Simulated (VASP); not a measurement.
Wanted: the native input for a VASP 6.6.1 run.

| Quantity | Value |
| --- | --- |
| Task | single point |
| Functional | PBE |
| Potentials or basis | VASP PAW PBE potentials, release 64 (K_sv, H) |
| Cutoff | 520 eV |
| k mesh | 8 × 8 × 8 |
| Occupations | fermi-dirac, width 0.02 eV |
| Spin | no spin polarisation |
| Dipole correction | no |
| Further INCAR settings | ALGO = Fast; EDIFF = 1e-07; NBANDS = 12 |

The structure of KH lies in POSCAR:

```
KH
1.0
    3.3486657648      0.0434681654      0.0434681654
    0.0434681654      3.3486657648      0.0434681654
    0.0434681654      0.0434681654      3.3486657648
K H
1 1
Direct
    0.0000000000      0.0000000000      0.0000000000
    0.5000000000      0.5000000000      0.5000000000
```

The cell was built by a generator and needn't be a form met in nature.

The cell isn't the ideal one: epitaxial_111 strain -1.8%.

The input as run:

INCAR

```
SYSTEM = KH
ALGO = Fast ; EDIFF = 1E-7
ENCUT = 520 ; GGA = PE
ISIF = 2 ; ISMEAR = -1
LASPH = .TRUE. ; LCHARG = .FALSE.
LREAL = .FALSE. ; LWAVE = .FALSE.
NBANDS = 12 ; NELM = 100
PREC = Accurate ; SIGMA = 0.02
```

KPOINTS

```
k-points
0
G
  8 8 8
  0 0 0
```

Potentials or basis: VASP PAW PBE potentials, release 64 (K_sv, H).

Run with:

```sh
$ cat potpaw_PBE.64/K_sv/POTCAR potpaw_PBE.64/H/POTCAR > POTCAR
$ mpirun -np 1 vasp_std > vasp.out
```

Results of the run:

```yaml
Pressure: 1.0 GPa
Band_gap_on_the_k_mesh: 2.27 eV, indirect (least direct gap 3.45 eV)
```

It took 61 s on 1 thread of Intel(R) Xeon(R) Platinum 8375C CPU @ 2.90GHz (Ice Lake) (shared host), peak memory 0.16 GiB.
